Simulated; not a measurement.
Level of theory: DFT PBE, scalar-relativistic, plane waves, PAW. All cells share a 420 eV cutoff and Γ-centred k meshes spaced about 0.3 Å⁻¹ or finer (0.25 for metals, 2π included). Collinear spin where magnetic atoms keep a moment.

Temperature and zero-point effects are left out.

Compare these two cells of HfMoO₄, each relaxed at this level.

A. (ferromagnetic moments up to 1.1 μB)

```xyz
6
Lattice="3.3762 -3.3837 0.0000 3.3762 3.3837 0.0000 0.0000 0.0000 3.2234" Properties=species:S:1:pos:R:3 pbc="T T T"
Hf    3.3762    0.0000    1.6117
Mo    0.0000    0.0000    0.0000
O     3.3762   -2.1156    1.6117
O     2.0362    0.0000    0.0000
O     4.7162    0.0000    0.0000
O     3.3762    2.1156    1.6117
```

B. (ferromagnetic moments up to 1.2 μB)

```xyz
6
Lattice="3.2130 0.0000 0.0000 -1.6065 2.7825 0.0000 0.0000 0.0000 10.8754" Properties=species:S:1:pos:R:3 pbc="T T T"
Hf    0.0000    0.0000    0.0000
Mo    0.0000    0.0000    5.4377
O     0.0000    1.8550    9.8873
O     1.6065    0.9275    0.9881
O     0.0000    1.8550    4.5315
O     1.6065    0.9275    6.3439
```

Question: Which would you expect to be lower, and how large is the difference?

Answer: A is lower, by 171 meV/atom. A has Hf and Mo ordered on rutile sites, space group Cmmm (No. 65), 12.3 Å³/atom and no gap on its mesh; B has Hf and Mo ordered on cadmium iodide sites, space group P-3m1 (No. 164), 16.2 Å³/atom and no gap. In A, Hf is surrounded by 6 O at 2.10–2.12 Å; Mo has 6 O at 2.04–2.05 Å; around O on a site of symmetry m2m lie 2 Mo at 2.05 Å and 1 Hf at 2.12 Å; 1 more site not described. In B, Hf has 6 O at 2.10 Å and 6 Hf at 3.21 Å; Mo has 6 O at 2.06 Å; O on its first site has 3 Hf at 2.10 Å; 1 more site not described. Both come from trial cells of a structure search.

No dispersion correction is applied, so the spacing and binding between layers, chains or molecules are poorly described (P-3m1), and this can change margins and order among such cells. Spin–orbit coupling, which can matter for Hf, is left out. Another magnetic order may lie lower. Cells relaxed within their symmetry can be saddle points.

Of two of the runs behind this (PBE cell relaxation; inputs of 6 atoms), the shorter took 2.7 min of wall time and the longer 3.8 min, on one thread of Intel Xeon at 2.5 GHz (Skylake/Cascade Lake). Launch command: `dft run input.yaml --threads 1 --pin off --max-ram 2560MiB --backend cpu --events-out ev --progress --plain --runs-dir out`. The hosts were shared with other jobs. The program was a development build.
